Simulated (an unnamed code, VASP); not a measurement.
# Cross-check of Si16C15 (V_C) between VASP and the unnamed code, part 2 of 2

One calculation is typed for both programs; each brings its own data sets. How far apart do they land? Of the first pair: The cell is taken from a series of runs on this material, whose earlier steps may have relaxed, scaled, displaced or heated it; both programs get it as it stands.

VASP 6.6.1 and the unnamed code.

So far. Step 2 (VASP: single point, r2SCAN, pair 1): The run ends at a pressure of 0.57 GPa, with forces up to 0.92 eV/Å.

### Step 6. VASP: single point, r2SCAN, pair 2

Level of this step: r2SCAN; plane waves and PAW (Si, C) (VASP).

The same cell, functional, mesh and smearing now go to VASP, with its own data sets.

INCAR

```
SYSTEM = Si16C15
PREC = Accurate
ENCUT = 580
EDIFF = 1E-06
NELM = 120
ISMEAR = -1
SIGMA = 0.01
LREAL = Auto
ALGO = Normal
METAGGA = R2SCAN
LASPH = .TRUE.
NELECT = 126
NBANDS = 84
LORBIT = 11
LWAVE = .FALSE.
LCHARG = .FALSE.
ISIF = 2
ISYM = 0
GGA_COMPAT = .FALSE.
EFERMI = MIDGAP
LMIXTAU = .TRUE.
KPAR = 4
```

POSCAR

```
Si16C15
1.0
   -4.3565924855      4.3565924855     -4.3565924855
    4.3565924855      4.3565924855      4.3565924855
    4.3565924855     -4.3565924855     -4.3565924855
Si C
16 15
Direct
    0.0003319950      0.0002825496      0.9977580927
    0.0003072664      0.2499473868      0.7447684764
    0.9963033257      0.4982451525      0.4957667912
    0.9962508099      0.7478823394      0.2426964074
    0.2513552725      0.0030169444      0.7534484812
    0.2460250757      0.2500426199      0.4770440448
    0.2499511583      0.4996002019      0.2474084556
    0.2486181545      0.7519955890      0.9977611088
    0.4983453377      0.9973847321      0.4769135486
    0.4983868824      0.2498334235      0.3386019170
    0.4982843302      0.4968650843      0.0004053288
    0.4983026304      0.7519648780      0.7447428059
    0.7480562142      0.0016651715      0.2474829220
    0.7452144662      0.2499367216      0.0004327019
    0.7507209922      0.5024135668      0.7292686491
    0.7466045324      0.7479130539      0.4957404148
    0.9884188444      0.9932130021      0.2402953488
    0.9986111955      0.2499433723      0.9971396236
    0.0082950397      0.5031634285      0.7502371682
    0.9978790797      0.7495233746      0.4967460067
    0.2461064222      0.9977606861      0.0020224890
    0.2515760574      0.2499486996      0.7430899137
    0.2450796169      0.5066858687      0.4969950213
    0.2415225635      0.7399464442      0.2402370217
    0.4982799739      0.0032668122      0.7430010112
    0.4982655225      0.5022037609      0.2542772599
    0.4983196432      0.7504039648      0.9972179062
    0.7551342797      0.9967232579      0.4970341788
    0.7505452318      0.2499410408      0.2542997764
    0.7449445419      0.4965955501      0.9896771139
    0.7515702439      0.7599698915      0.7502507498
```

KPOINTS

```
Points of the shifted mesh
8
Reciprocal
 0.2500000000  0.2500000000  0.2500000000 1
 0.2500000000  0.2500000000  0.7500000000 1
 0.2500000000  0.7500000000  0.2500000000 1
 0.2500000000  0.7500000000  0.7500000000 1
 0.7500000000  0.2500000000  0.2500000000 1
 0.7500000000  0.2500000000  0.7500000000 1
 0.7500000000  0.7500000000  0.2500000000 1
 0.7500000000  0.7500000000  0.7500000000 1
```

The projector-augmented-wave data sets are Si and C (PBE family, release 64).

Command:

```
mpirun -np 4 vasp_std
```

Numbers of over 12 decimals in the logs are rounded to 6 here.

The log of the run:

```text
[banner, memory and clock lines left out]
running    4 mpi-ranks, on    1 nodes
[...]
[... a notice as in an earlier step ...]

 LDA part: xc-table for (None), standard interpolation
 POSCAR, INCAR and KPOINTS ok, starting setup
[...]
entering main loop
       N       E                     dE             d eps       ncg     rms          rms(c)
DAV:   1     0.375367831636E+03    0.37537E+03   -0.63388E+04  1344   0.152E+03
DAV:   2    -0.276014056987E+03   -0.65138E+03   -0.61402E+03  1672   0.252E+02
DAV:   3    -0.320736586816E+03   -0.44723E+02   -0.44166E+02  1608   0.623E+01
DAV:   4    -0.321773240239E+03   -0.10367E+01   -0.10329E+01  1680   0.103E+01
DAV:   5    -0.321794811530E+03   -0.21571E-01   -0.21545E-01  1640   0.149E+00BRMIX: very serious problems
 the old and the new charge density differ
 old charge density:   124.00000 new  126.00000
BRMIX: very serious problems
 the old and the new charge density differ
 old charge density:   124.00000 new  126.00000
BRMIX: very serious problems
 the old and the new charge density differ
 old charge density:   124.00000 new  126.00000
BRMIX: very serious problems
 the old and the new charge density differ
 old charge density:   124.00000 new  126.00000
    0.357E+01
DAV:   6    -0.281989174855E+03    0.39806E+02   -0.88559E+01  1548   0.248E+01    0.204E+01
DAV:   7    -0.270218132604E+03    0.11771E+02   -0.65583E+00  1592   0.849E+00    0.848E+00
DAV:   8    -0.273518108317E+03   -0.33000E+01   -0.87727E+00  1568   0.943E+00    0.459E+00
DAV:   9    -0.273544190051E+03   -0.26082E-01   -0.18221E+00  1504   0.550E+00    0.158E+00
[...]
DAV:  21    -0.274628665210E+03    0.46551E-05   -0.71835E-06  1520   0.102E-02    0.256E-02
DAV:  22    -0.274628674426E+03   -0.92163E-05   -0.11167E-06   768   0.663E-03    0.955E-03
DAV:  23    -0.274628675415E+03   -0.98902E-06   -0.59633E-07   800   0.351E-03
   1 F= -.27462868E+03 E0= -.27462868E+03  d E =0.000000E+00
```

Hardware: 4 MPI ranks of AMD EPYC 7R43 (Zen 3), shared host.

From OUTCAR (step 6):

```text
  Total       21.5141751     21.5031878     21.5082072     11.2431118    -11.2383589     11.2508836
  in kB      104.2160184    104.1627950    104.1871091     54.4623413    -54.4393176     54.4999881
  external PRESSURE =     104.1886408 kB  Pullay stress =       0.0000000 kB

 POSITION                                       TOTAL-FORCE (eV/Angst)
 -----------------------------------------------------------------------------------
      4.34661     -4.34415     -4.34704         0.096579      0.024659      0.127223
      4.33223     -2.15440     -2.15707         0.074543     -0.073693     -0.089608
     -0.00998      4.35128     -4.32969         0.088604      0.131641      0.024280
     -0.02471      6.54115     -2.13937         0.075482     -0.084972     -0.072657
      2.20056     -2.17427     -4.36438        -0.041020     -0.023923      0.037700
      2.09579      0.08288     -2.06078         0.011127     -0.027386     -0.084379
      2.16548      2.18763      0.00976        -0.023591     -0.092788      0.129913
      6.53985      0.01243     -2.15383        -0.133002      0.025488     -0.093679
      4.25183      4.43857      0.09639         0.100006     -0.010801     -0.006602
      0.39230      1.78454     -2.55800        -0.060962      0.069885      0.070982
     -0.00442      4.33369     -0.00795         0.027962      0.041085      0.038073
      4.34964      2.20237     -2.13944         0.090632     -0.071869     -0.073671
     -2.17354      2.18805     -4.32990        -0.133765     -0.087620      0.023108
     -2.15584      4.33358     -2.15961        -0.039767      0.040359     -0.019659
[...]
-----------------------------------------------------------------------------------
    total drift:                               -0.014017      0.013362     -0.006016

  FREE ENERGIE OF THE ION-ELECTRON SYSTEM (eV)
  ---------------------------------------------------
  free  energy   TOTEN  =      -274.6286754151 eV

  energy  without entropy=     -274.6286754151  energy(sigma->0) =     -274.62867542

[... 2 parts as in an earlier step ...]

[... 1 further part left out ...]
[key lines of the parts left out:]
E-fermi :   9.7623
```

The run ends at a pressure of 10.42 GPa, with forces up to 0.21 eV/Å.

### Step 7. Differences

The two programs side by side:

```tsv
quantity	unnamed code	VASP	difference
gap on the k mesh (eV)	1.104	1.113	-0.009
```

Forces on 8 of the 31 atoms, those with the largest forces and the largest differences (eV/Å; atoms numbered as in POSCAR):

```tsv
atom	unnamed code x, y, z	VASP x, y, z
Si3	0.093, 0.131, 0.034	0.089, 0.132, 0.024
Si6	0.009, -0.025, -0.097	0.011, -0.027, -0.084
Si8	-0.131, 0.032, -0.095	-0.133, 0.025, -0.094
Si13	-0.133, -0.093, 0.033	-0.134, -0.088, 0.023
Si16	-0.035, 0.130, -0.092	-0.028, 0.131, -0.091
C21	0.078, 0.179, -0.078	0.078, 0.173, -0.078
C26	-0.189, -0.076, -0.080	-0.183, -0.076, -0.080
C29	0.076, -0.077, 0.187	0.077, -0.078, 0.182
```

The forces differ by 4.5 meV/Å r.m.s., which is 6.3 % of the r.m.s. force of 0.072 eV/Å (both taken over all components). A gap on the mesh is an upper bound, since the band edges may lie between its points. The cell carries a charge of -2 e against a uniform background, so its pressure also hangs on how the neutralising background is counted, and in a defect's cell a gap may be the spacing between its levels.

### Step 8. The unnamed code: relaxation, r2SCAN

The two programs are compared at the cell with which this relaxation starts, whose forces are those of its first step.

The structure compared here is the start of the unnamed-code relaxation; VASP solves that cell, so the two are compared at the walk's first step.

input.yaml

```yaml
crystal:
  lattice:
    - [-4.35659249, 4.35659249, -4.35659249]
    - [4.35659249, 4.35659249, 4.35659249]
    - [4.35659249, -4.35659249, -4.35659249]
  atoms:
    - { symbol: Si, position: [0.0, 0.0, 0.0] }
    - { symbol: Si, position: [0.0, 0.25, 0.75] }
    - { symbol: Si, position: [0.0, 0.5, 0.5] }
    - { symbol: Si, position: [0.0, 0.75, 0.25] }
    - { symbol: Si, position: [0.25, 0.0, 0.75] }
    - { symbol: Si, position: [0.25, 0.25, 0.5] }
    - { symbol: Si, position: [0.25, 0.5, 0.25] }
    - { symbol: Si, position: [0.25, 0.75, 0.0] }
    - { symbol: Si, position: [0.5, 0.0, 0.5] }
    - { symbol: Si, position: [0.5, 0.25, 0.25] }
    - { symbol: Si, position: [0.5, 0.5, 0.0] }
    - { symbol: Si, position: [0.5, 0.75, 0.75] }
    - { symbol: Si, position: [0.75, 0.0, 0.25] }
    - { symbol: Si, position: [0.75, 0.25, 0.0] }
    - { symbol: Si, position: [0.75, 0.5, 0.75] }
    - { symbol: Si, position: [0.75, 0.75, 0.5] }
    - { symbol: C, position: [0.0, 0.0, 0.25] }
    - { symbol: C, position: [0.0, 0.25, 0.0] }
    - { symbol: C, position: [0.0, 0.5, 0.75] }
    - { symbol: C, position: [0.0, 0.75, 0.5] }
    - { symbol: C, position: [0.25, 0.0, 0.0] }
    - { symbol: C, position: [0.25, 0.25, 0.75] }
    - { symbol: C, position: [0.25, 0.5, 0.5] }
    - { symbol: C, position: [0.25, 0.75, 0.25] }
    - { symbol: C, position: [0.5, 0.0, 0.75] }
    - { symbol: C, position: [0.5, 0.5, 0.25] }
    - { symbol: C, position: [0.5, 0.75, 0.0] }
    - { symbol: C, position: [0.75, 0.0, 0.5] }
    - { symbol: C, position: [0.75, 0.25, 0.25] }
    - { symbol: C, position: [0.75, 0.5, 0.0] }
    - { symbol: C, position: [0.75, 0.75, 0.75] }
  host:
    repeats: [1, 1, 1]
    atoms:
      - { symbol: Si, position: [0.0, 0.0, 0.0] }
      - { symbol: Si, position: [0.0, 0.25, 0.75] }
      # ... 30 more atoms of the perfect host
total_charge: -2
basis:
  ecutwfc: 500
  xc_grid: 2
hamiltonian:
  xc: r2scan
  pseudopotentials: { kind: paw, paw: { folder: soft_1 } }
kpoints:
  mp_grid: { grid: [1, 1, 1], shift: [0.25, 0.25, 0.25] }
scf:
  occupations: { method: fixed }
  max_iter: 80
output:
  forces: true
  charged_corrections:
    epsilon: 7.06
    static_epsilon: 10.43
    defect_position: [0.5, 0.25, 0.5]
relax:
  f_tol: 0.02
  max_steps: 80
  random_displacement: { amplitude: 0.05, seed: 1154 }
checkpoint:
  write: "../qm2.relax.run"
  compress: false
  write_wavefunctions: true
  write_every: 100000
```

Command:

```
dft run input.yaml --threads 4 --pin off --max-ram 7536MiB --backend cpu --events-out ev --progress --plain --runs-dir out
```

The log of the run:

```text
[...]
Crystal: 31 atoms, lattice volume = 330.751 Å³
Basis set: ecut = 500 eV, 8391 PW (Γ), exchange–correlation on 120×120×120 points (8 copies of the dense FFT grid, shifted against one another)
Bands: 94, of which v1, the nominal top of the filled ones, is band 63 counted from 1 (62 counted from 0)
Symmetry: 1 space group operations
k-points: 1
[...]
- { symbol: C, position: [0.246106, -0.00223931, 0.00202249] }
    - { symbol: C, position: [0.251576, 0.249949, 0.743090] }
    - { symbol: C, position: [0.245080, 0.506686, 0.496995] }
    - { symbol: C, position: [0.241523, 0.739946, 0.240237] }
[...]
- { symbol: C, position: [0.755134, -0.00327674, 0.497034] }
    - { symbol: C, position: [0.750545, 0.249941, 0.254300] }
    - { symbol: C, position: [0.744945, 0.496596, -0.010323] }
    - { symbol: C, position: [0.751570, 0.759970, 0.750251] }
[key lines of the parts left out:]
SCF converged after 2 iterations
Free energy (F): -13980.391421 eV
Fermi energy:    10.577628 eV
```

Run time: 37 s. Hardware: 4 threads of Arm Neoverse V2, shared host; peak memory 0.64 GiB.

### Step 9. VASP: single point, r2SCAN, start cell, pair 3

The same cell, functional and mesh now go to VASP, with its own data sets.

INCAR: that of step 6 with these lines changed.

```diff
@@ -5,3 +5,3 @@
 NELM = 120
-ISMEAR = -1
+ISMEAR = 0
 SIGMA = 0.01
@@ -21,2 +21 @@
 LMIXTAU = .TRUE.
-KPAR = 4
```

POSCAR

```
Si16C15
1.0
   -4.3565924855      4.3565924855     -4.3565924855
    4.3565924855      4.3565924855      4.3565924855
    4.3565924855     -4.3565924855     -4.3565924855
Si C
16 15
Direct
    0.9926646800      0.9963220108      0.9934943422
    0.9982668794      0.2424145714      0.7455608967
    0.9976209618      0.5038075072      0.4962409285
    0.9935521855      0.7448522006      0.2497263638
    0.2446935314      0.0026589588      0.7493418333
    0.2518945721      0.2472244084      0.4943032903
    0.2578275346      0.5021068662      0.2537071125
    0.2528224762      0.7495734363      0.0067645758
    0.4941193162      0.9995393189      0.4939636900
    0.5014548658      0.2462394643      0.2442724454
    0.4941133483      0.4924013451      0.9967459660
    0.5020073618      0.7497633783      0.7442773247
    0.7462224229      0.9977534047      0.2538466711
    0.7535839101      0.2515254763      0.9957634321
    0.7530384150      0.5015613710      0.7453892029
    0.7432786084      0.7502364545      0.4993506983
    0.9925374016      0.9979467898      0.2447602119
    0.9957340513      0.2515740234      0.9946801313
    0.0041787246      0.5048185038      0.7479351146
    0.0071204732      0.7507570448      0.5008592168
    0.2447289949      0.9974909290      0.0024435382
    0.2557973930      0.2503799710      0.7480765095
    0.2444519435      0.4995619873      0.5023098918
    0.2467329693      0.7537158940      0.2467800244
    0.5027068764      0.0056570588      0.7480384064
    0.4953839514      0.5027053844      0.2520760213
    0.5027624244      0.7573708147      0.0060102018
    0.7468267943      0.0045143079      0.4984204989
    0.7449930217      0.2526989852      0.2474602579
    0.7442962615      0.4948275532      0.9921995229
    0.7421941599      0.7462788890      0.7479622000
```

KPOINTS

```
Points of the shifted mesh
1
Reciprocal
 0.2500000000  0.2500000000  0.2500000000 1
```

Command:

```
mpirun -np 4 vasp_std
```

The log of the run:

```text
[banner, memory and clock lines left out]
running    4 mpi-ranks, on    1 nodes
[...]
[... a notice as in an earlier step ...]

 LDA part: xc-table for (None), standard interpolation
 POSCAR, INCAR and KPOINTS ok, starting setup
[...]
entering main loop
       N       E                     dE             d eps       ncg     rms          rms(c)
DAV:   1     0.391116073103E+03    0.39112E+03   -0.62435E+04   168   0.151E+03
DAV:   2    -0.269468366472E+03   -0.66058E+03   -0.62066E+03   204   0.257E+02
DAV:   3    -0.317234792066E+03   -0.47766E+02   -0.46809E+02   200   0.636E+01
DAV:   4    -0.318458117667E+03   -0.12233E+01   -0.12183E+01   208   0.107E+01
DAV:   5    -0.318481200639E+03   -0.23083E-01   -0.23070E-01   208   0.150E+00BRMIX: very serious problems
 the old and the new charge density differ
 old charge density:   124.00000 new  126.00000
    0.362E+01
DAV:   6    -0.277743506212E+03    0.40738E+02   -0.93396E+01   192   0.250E+01    0.206E+01
DAV:   7    -0.266380541521E+03    0.11363E+02   -0.10946E+01   208   0.889E+00    0.924E+00
DAV:   8    -0.269917626853E+03   -0.35371E+01   -0.67503E+00   200   0.779E+00    0.527E+00
DAV:   9    -0.269408250937E+03    0.50938E+00   -0.12025E+00   200   0.310E+00    0.281E+00
[...]
DAV:  21    -0.270201008962E+03    0.23984E-06   -0.51518E-05   176   0.847E-03    0.157E-02
DAV:  22    -0.270201007873E+03    0.10896E-05   -0.67051E-06   112   0.565E-03    0.652E-03
DAV:  23    -0.270201008427E+03   -0.55463E-06   -0.18275E-06    96   0.366E-03
   1 F= -.27020101E+03 E0= -.27019881E+03  d E =-.440610E-02
```

From OUTCAR (step 9):

```text
  Total       28.1591717     28.7942593     24.8657248     -0.0181922     -7.2440543      1.0859543
  in kB      136.4047998    139.4812041    120.4511358     -0.0881240    -35.0906551      5.2604312
  external PRESSURE =     132.1123799 kB  Pullay stress =       0.0000000 kB

 POSITION                                       TOTAL-FORCE (eV/Angst)
 -----------------------------------------------------------------------------------
      4.34418      4.33695     -4.31232         0.454890     -0.349753     -0.765343
     -0.04484      2.15704     -6.54105         0.664780      1.688926      0.846327
      0.01058      4.37919     -4.31326        -0.198007     -1.394380     -0.993011
      0.00447      6.48556     -2.17144        -0.503897      1.737887      0.868566
      2.21013     -2.18696     -4.31902        -0.571589      0.843666     -1.375990
      2.13313      0.02098     -2.17382        -0.631163      0.075944     -0.656782
      2.16952      2.20543     -0.04107         1.374092     -0.886722      1.374804
      2.19361      4.33756      2.13467        -0.210386      0.338113      1.489135
      4.35391      4.35526      0.04991         0.791425      0.536883      1.311739
     -0.04767      2.19320     -2.17607         1.643616     -0.922203     -0.922102
      4.33496     -0.04457     -4.34987         0.236530      1.062494     -0.057897
      4.32188      2.21094     -2.16314         1.067982     -0.978270      0.484453
      2.20172      6.49189     -0.01009         0.143483      1.505367      0.629809
      2.15087      0.04072     -6.52540         0.595121     -0.866327      0.759000
[...]
-----------------------------------------------------------------------------------
    total drift:                               -0.004078     -0.000147      0.016205

  FREE ENERGIE OF THE ION-ELECTRON SYSTEM (eV)
  ---------------------------------------------------
  free  energy   TOTEN  =      -270.2010084273 eV

  energy  without entropy=     -270.1966023248  energy(sigma->0) =     -270.19880538

[... 1 part as in an earlier step ...]

[... 2 further parts left out ...]
[key lines of the parts left out:]
E-fermi :  10.5474
```

The run ends at a pressure of 13.21 GPa, with forces up to 2.4 eV/Å.

### Step 10. Comparison

What differs besides the data sets and the points named for the pairs above, as far as they apply: fixed occupations in the unnamed code, narrow Gaussian smearing in VASP. Total energies have different zeros and are not compared.

Forces on 9 of the 31 atoms, those with the largest forces and the largest differences (eV/Å; atoms numbered as in POSCAR):

```tsv
atom	unnamed code x, y, z	VASP x, y, z
Si4	-0.530, 1.785, 0.855	-0.504, 1.738, 0.869
Si7	1.421, -0.846, 1.430	1.374, -0.887, 1.375
Si9	0.754, 0.437, 1.421	0.791, 0.537, 1.312
Si10	1.675, -0.866, -1.020	1.644, -0.922, -0.922
Si15	-0.774, -0.307, 1.079	-0.781, -0.431, 0.976
C22	0.989, -1.639, 0.676	1.004, -1.666, 0.686
C24	-1.116, -1.959, -0.991	-1.051, -1.913, -0.979
C29	-1.495, 1.161, -0.678	-1.499, 1.204, -0.699
C31	0.328, 2.073, -0.237	0.257, 2.010, -0.188
```

The forces differ by 39 meV/Å r.m.s., which is 4.3 % of the r.m.s. force of 0.920 eV/Å (both taken over all components). The cell carries a charge of -2 e against a uniform background, so its pressure also hangs on how the neutralising background is counted, and in a defect's cell a gap may be the spacing between its levels.

### Step 11. What came out

```
r.m.s. force difference (single point, r2SCAN, pair 1)             : 1.1 % of the r.m.s. force
r.m.s. force difference (single point, r2SCAN, pair 2)             : 4.5 meV/Å
r.m.s. force difference (single point, r2SCAN, start cell, pair 3) : 4.3 % of the r.m.s. force
```

In words: The r.m.s. force difference is 4.3 % of the r.m.s. force (single point, r2SCAN, start cell, pair 3), beyond the 3 % picked in this series as the mark of a large difference. What causes the difference of the single point, r2SCAN, start cell, pair 3 pair stays open here. 5 further pairs of this series are not shown here. Such differences can come from data sets, numerical settings and the points named under the comparisons, not from the functional's error against experiment.

[Lines on the potential files, build, host, timing and source positions are cut from VASP's logs without a mark.]

[Logs are printed without paths, hosts, clocks, repeated set-up lines and the standing remarks that a program may print on its own settings, such as how far it seeks lower states.]

[Hosts, paths, dates, database ids (printed as entryN), source tags and the programs' standing remarks are cut or masked in the printed files.]

[VASP runs that did not converge can be left out without a line of their own.]
